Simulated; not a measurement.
**What settings do to one calculation: As started at a second open point in zincblende BAs, 17 atoms, charge 0**

unnamed code (PAW, plane waves), atoms fixed. The base input:

```yaml
crystal:
  lattice:
    - [0.000000, 4.767882, 4.767882]
    - [4.767882, 0.000000, 4.767882]
    - [4.767882, 4.767882, 0.000000]
  atoms:
    - { symbol: B, position: [0.000102, 0.000094, 0.002073] }
    - { symbol: B, position: [0.501856, 0.497455, 0.493717], spin: 0.1 }
    - { symbol: B, position: [0.997369, 0.002793, 0.498797], spin: 0.1 }
    - { symbol: B, position: [0.495155, 0.504454, 0.999035] }
    - { symbol: B, position: [0.002137, 0.495656, 0.998949] }
    - { symbol: B, position: [0.502767, 0.003435, 0.497951], spin: 0.1 }
    - { symbol: B, position: [0.499136, 0.010891, 0.995793], spin: 0.1 }
    - { symbol: B, position: [0.003484, 0.497673, 0.498161] }
    - { symbol: As, position: [0.132018, 0.125247, 0.125171], spin: 0.1 }
    - { symbol: As, position: [0.628179, 0.626648, 0.621640], spin: 0.1 }
    - { symbol: As, position: [0.124631, 0.129947, 0.623518], spin: 0.1 }
    - { symbol: As, position: [0.618300, 0.629441, 0.121384], spin: 0.1 }
    - { symbol: As, position: [0.130355, 0.624205, 0.120169] }
    - { symbol: As, position: [0.629798, 0.121132, 0.625915] }
    - { symbol: As, position: [0.624461, 0.124030, 0.122245], spin: 0.1 }
    - { symbol: As, position: [0.124937, 0.625363, 0.630632] }
    - { symbol: As, position: [0.443088, 0.940088, 0.308642], spin: 0.1 }
kpoints:
  mp_grid: { grid: [2, 2, 2], shift: [0.5, 0.5, 0.5] }
hamiltonian:
  xc: pbesol
magnetization:
  spin_polarized: true
scf:
  occupations: { method: fermi_dirac, width: 0.01 }
output:
  forces: true
  eigenvalues: true
  stress: true
  populations: true
```

Command:

```sh
dft run in.yaml --threads 8 --pin off --max-ram 13300MiB --runs-dir r --events-out ev --progress --plain
```

It converged in 13 iterations and 7.2 s of wall time on 8 threads of an EPYC 7R43 processor, on a host shared with other runs; peak host memory 1.1 GiB; largest force component 28.89 eV/Å, pressure 29.83 GPa. The cutoff was the default, 420 eV. The base isn't a converged reference: it has few k points, and its atoms are unrelaxed, some of them close together, so close that their PAW spheres overlap, which can drive the changes below. Each run below changes the keys shown and caps the iterations.

| run | changed | ending | iterations | free energy less the base (meV per atom) | rms change of forces (eV/Å) | change of pressure (GPa) | wall time (s, shared host) |
| --- | --- | --- | --- | --- | --- | --- | --- |
| 1 | ecutrho_ratio 6, max_iter 70 | converged | 13 | 0.0 | 0.000 | 0.00 | 6.1 CPU |
| 2 | dispersion d3bj, max_iter 70, total_charge -1 | converged | 17 | other zero | 0.344 | -5.00 | 10 CPU |
| 3 | width 0.001 eV, max_iter 100 | converged | 14 | 0.0 | 0.004 | -0.01 | 6.3 CPU |
| 4 | max_iter 6, initial_magnetization 8, mixing algorithm anderson | not converged | – | – | – | – | – |
| 5 | ecutwfc 650 eV, max_iter 6 | not converged | – | – | – | – | – |
| 6 | dr2_threshold 0.001, xc_grid 2 (2 is the default), mixing algorithm anderson, max_iter 80 | converged | 15 | 0.0 | 0.000 | 0.00 | 8.1 CPU |

«Other zero»: another functional, charge or dispersion term moves the zero of energy, so the difference says nothing of accuracy.

Question: Which changes leave the result alone, and which of the same physical model moves the forces most?

Answer: The forces move by under 0.002 eV/Å in runs 1, 6. Among the runs with the same functional, charge and dispersion term, none moves them by over 0.01 eV/Å.

Question: Why did some runs give no result?

Answer: - run 4: did not converge after 6 iterations: onsite_residual = 1.60e-1 (threshold 1.00e-7), under the density mixer `anderson`;
- run 5: did not converge after 6 iterations: onsite_residual = 6.48e-3 (threshold 1.00e-7), under the density mixer `msr1`, which `scf.mixing.algorithm: auto` chose by the deck's other keys (type `scf.mixing.algorithm: msr1` to keep it);
